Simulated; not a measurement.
**Kick test of a cell of ZrSeS**

It was reached by relaxing an invented guess, and it needn't be the stable form of this composition.

These are results of an electronic-structure code, DFT PBE, scalar-relativistic, plane waves, PAW, not measurements. Settings: cutoff 420 eV, Γ-centred mesh 12×12×1 on the computed 3-atom cell, Gaussian smearing of 0.02 eV; no spin polarisation.

The cell below (3 atoms, layer group p3m1 (No. 69)) is relaxed within its symmetry. This is a two-dimensional sheet: the third axis spans vacuum and isn't periodic.

```cif
data_structure
_symmetry_space_group_name_H-M 'P 1'
_symmetry_Int_Tables_number 1
_cell_length_a 3.7411
_cell_length_b 3.7411
_cell_length_c 29.6320
_cell_angle_alpha 90.000
_cell_angle_beta 90.000
_cell_angle_gamma 120.000
_cell_volume 359.16
loop_
_atom_site_label
_atom_site_type_symbol
_atom_site_fract_x
_atom_site_fract_y
_atom_site_fract_z
_atom_site_occupancy
Zr1 Zr 0.00000 0.00000 0.28301 1
Se1 Se 0.66667 0.33333 0.33833 1
S1 S 0.33333 0.66667 0.23617 1
```

For the test a repeat of it with 6 atoms (edges 7.48, 3.74 Å) was strained at random (σ = 1.5 % a component), the atoms were moved at random (σ = 0.15 Å), and all was relaxed again on a coarse 4×4×1 mesh (in the run’s order of axes) with 0.10 eV smearing, with no symmetry imposed.

Problem. Is the structure stable against such a distortion?

Solution. It returns, within 1 meV/atom of the unmoved cell on that mesh and with the same symmetry when read at 0.1 Å (Pc at 0.01 Å, so small strains and shifts remain). So it is stable against the distortions that fit this cell and that this random move excites. Modes that don't fit the cell aren't tested.

Wall-clock times, where recorded: PBE single point (6 atoms), 23 s; PBE cell relaxation (2 runs, 3 to 6 atoms), 89 s to 4 min each. They ran on one thread of Arm Neoverse V1. Launch command: `dft run input.yaml --threads 1 --pin off --max-ram 2048MiB --backend cpu --events-out ev --progress --plain --runs-dir out`. The times give a sense of scale, and aren't a controlled comparison. The hosts were shared, and the program was a development build.
